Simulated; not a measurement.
input.yaml

```yaml
crystal:
  lattice:
    - [2.3401138536, 0.0, 0.0]
    - [0.0, 2.3401138536, 0.0]
    - [0.0, 0.0, 2.3401138536]
  atoms:
    - { symbol: Co, position: [0.0, 0.0, 0.0], spin: 1.891 }
hamiltonian:
  xc: pbe
  pseudopotentials:
    kind: paw
    paw:
      Co: "pseudopotentials/Co.paw"
basis:
  ecutwfc: 420
  fft_grid_basis: typed
kpoints:
  mp_grid: { grid: [22, 22, 22], shift: [0, 0, 0] }
magnetization:
  spin_polarized: true
scf:
  occupations: { method: fermi_dirac, width: 0.05 }
```

Output

```
Engine: dft, x86_64-unknown-linux-gnu
Pseudopotentials: kind: paw
Pseudopotential: Co, paw, valence charge 17, recommended cutoff 420 eV (normal) 
Functional definition: PBE
  parameter kappa = 0.804
  parameter beta = 0.06672455060314922
  exchange = pbe_x(kappa = kappa, mu = beta*pi^2/3)
  correlation = pbe_c(beta = beta)
Crystal: 1 atoms, lattice volume = 12.815 Å³
Basis set: ecut = 420 eV, 251 PW (Γ)
Bands: 14, of which v1, the nominal top of the filled ones, is band 9 counted from 1 (8 counted from 0)
Symmetry: 48 space group operations
Space group: Pm-3m (ITA 221), of the structure as read, at distance tolerance 2.3e-5 Å
Magnetic group: BNS 221.92 (UNI 1594), of the structure as read, at distance tolerance 2.3e-5 Å
k-points: 364 of 10648
Non-local potential: Co, projectors of the file, l = 0: 3, l = 1: 2, l = 2: 3, l = 3: 1
PAW form: soft (Blöchl's): semilocal exchange-correlation on the pseudo side does not see the compensation charge
PAW one-centre angular grid: Co, 590 points (default); XC on 64 Gauss nodes
Initial density: superposition of atomic densities (chi_scale 0.1, normalization cell)
Starting moments: Σ|m| = 1.891 μB on 1 of 1 site
Initial wavefunctions: pseudopotential atomic-orbital guess
Functional: x = pbe(κ = 0.804, μ = 0.2195149727645171), c = pbe(β = 0.06672455060314922)
iter 1 solved again at ethr=3.01e-3 eV; its pass at ethr=3.10e-3 eV (dr2=5.11e-1 eV) is discarded
SCF iter   1: F=—  HF=-5124.764889 eV  |F-HF|=—  |Δ(HF+E_count)|=         —  Δρ=9.62e-2 (↑1.47e-2 ↓9.62e-2)  dr2=5.11e-1  dr2_m=3.40e-1  M=2.027 μB ∫|m|=2.061 μB  β_m=0.30  ethr=3.01e-3  ⟨swp⟩=1.0  Hψ=67074  notcnv=0
Mixer restart at iter 1: flushing history
SCF iter   2: F=—  HF=-5124.695508 eV  |F-HF|=—  |Δ(HF+E_count)|=   6.94e-2  Δρ=4.63e-2 (↑3.95e-2 ↓4.63e-2)  dr2=1.34e-2  dr2_m=2.06e-1  M=2.023 μB ∫|m|=2.067 μB  β_m=0.44  ethr=3.01e-3  ⟨swp⟩=2.4  Hψ=15629  notcnv=0
SCF iter   3: F=—  HF=-5125.113371 eV  |F-HF|=—  |Δ(HF+E_count)|=   4.18e-1  Δρ=1.89e-2 (↑1.58e-2 ↓1.89e-2)  dr2=3.68e-3  dr2_m=3.24e-2  M=1.979 μB ∫|m|=2.034 μB  β_m=0.57  ethr=7.90e-5  ⟨swp⟩=2.4  Hψ=22753  notcnv=0  defer=24
SCF iter   4: F=—  HF=-5125.342085 eV  |F-HF|=—  |Δ(HF+E_count)|=   2.29e-1  Δρ=1.21e-2 (↑6.91e-3 ↓1.21e-2)  dr2=2.90e-2  dr2_m=1.54e-3  M=1.915 μB ∫|m|=1.987 μB  β_m=0.78  ethr=2.17e-5  ⟨swp⟩=2.1  Hψ=21836  notcnv=0  defer=105
SCF iter   5: F=—  HF=-5125.374097 eV  |F-HF|=—  |Δ(HF+E_count)|=   3.20e-2  Δρ=5.03e-3 (↑5.03e-3 ↓1.46e-3)  dr2=3.42e-3  dr2_m=4.30e-4  M=1.887 μB ∫|m|=1.965 μB  β_m=0.83  ethr=2.17e-5  ⟨swp⟩=2.0  Hψ=20335  notcnv=0  defer=245
SCF iter   6: F=—  HF=-5125.377237 eV  |F-HF|=—  |Δ(HF+E_count)|=   3.14e-3  Δρ=1.84e-3 (↑4.93e-4 ↓1.84e-3)  dr2=1.48e-4  dr2_m=1.51e-4  M=1.879 μB ∫|m|=1.960 μB  β_m=0.90  ethr=2.01e-5  ⟨swp⟩=2.4  Hψ=20169  notcnv=0  defer=256
SCF iter   7: F=—  HF=-5125.377211 eV  |F-HF|=—  |Δ(HF+E_count)|=   2.56e-5  Δρ=3.16e-4 (↑1.59e-4 ↓3.16e-4)  dr2=1.82e-5  dr2_m=1.36e-6  M=1.880 μB ∫|m|=1.961 μB  β_m=0.95  ethr=8.70e-7  ⟨swp⟩=2.0  Hψ=14272  notcnv=0  defer=255
SCF iter   8: F=—  HF=-5125.377215 eV  |F-HF|=—  |Δ(HF+E_count)|=   3.82e-6  Δρ=1.37e-4 (↑4.85e-5 ↓1.37e-4)  dr2=2.54e-6  dr2_m=3.21e-7  M=1.880 μB ∫|m|=1.961 μB  β_m=0.98  ethr=1.07e-7  ⟨swp⟩=1.9  Hψ=12197  notcnv=0  defer=256
SCF iter   9: F=—  HF=-5125.377215 eV  |F-HF|=—  |Δ(HF+E_count)|=   1.06e-7  Δρ=1.63e-5 (↑4.47e-6 ↓1.63e-5)  dr2=2.20e-8  dr2_m=1.01e-8  M=1.879 μB ∫|m|=1.960 μB  β_m=0.99  ethr=1.49e-8  ⟨swp⟩=2.2  Hψ=13651  notcnv=0  defer=256
SCF iter  10: F=-5125.377215 eV  HF=-5125.377215 eV  |F-HF|=2.81e-9  |Δ(HF+E_count)|=   3.14e-9  Δρ=4.30e-6 (↑2.65e-6 ↓4.30e-6)  dr2=3.42e-9  dr2_m=1.06e-10  M=1.879 μB ∫|m|=1.960 μB  ethr=1.29e-10  ⟨swp⟩=1.0  Hψ=28433  notcnv=0
SCF 1 converged in 10 iterations: F = -5125.377215 eV  dr2 = 3.42e-9
SCF converged after 10 iterations
Magnetization: 1.8795 μB (9.4397 up, 7.5603 down)
Absolute magnetization: 1.9604 μB (∫|ρ↑−ρ↓|, with the PAW one-centre terms)
Spin contamination: 0.0233 ħ² per cell (⟨S²⟩ above its minimum at these occupations)
Per-site moments (μB) at R_I (Å): [(1.897916847103447, 0.96529696461)]
Free energy (F): -5125.377215 eV
Harris-Foulkes:  -5125.377215 eV  (|F-HF|=2.81e-9)
Internal energy: -5125.365288 eV  (E = F + TS)
E sigma→0 (E₀):  -5125.371252 eV
Entropy (-TS):   -0.011926 eV (-11.926 meV/atom)
Fermi energy:    15.513899 eV
--- Per-component energies (eV) ---
  E_band       = -300.096756
  E_kinetic    = 452.628599
  E_local      = -3160.929652  (includes V_loc(G=0)·N_el)
  E_nonlocal   = 457.744994
  E_hartree    = 1323.635534
  E_xc         = -157.747789
  E_vxc        = -203.472963  (∫ρ·V_xc dr)
  E_paw        = -1517.869692  (= ΣΔE_a)
  E_vpaw       = -493.343160  (= ΣTr[D̂ρ^β])
  E_aug_tail   = 0.000073  (compensation charges beyond the density's cutoff)
  E_ewald      = -2522.827356
  E_smearing   = -0.011926  (= −TS)
  E_closure    = 0.000000  (closes the sum)
  Σ components = -5125.377215   (vs F -5125.377215, Δ=0.00e0)
```

Time and hardware: the run behind this took 16 s of wall time on one thread (processor not recorded). The program was a development build.
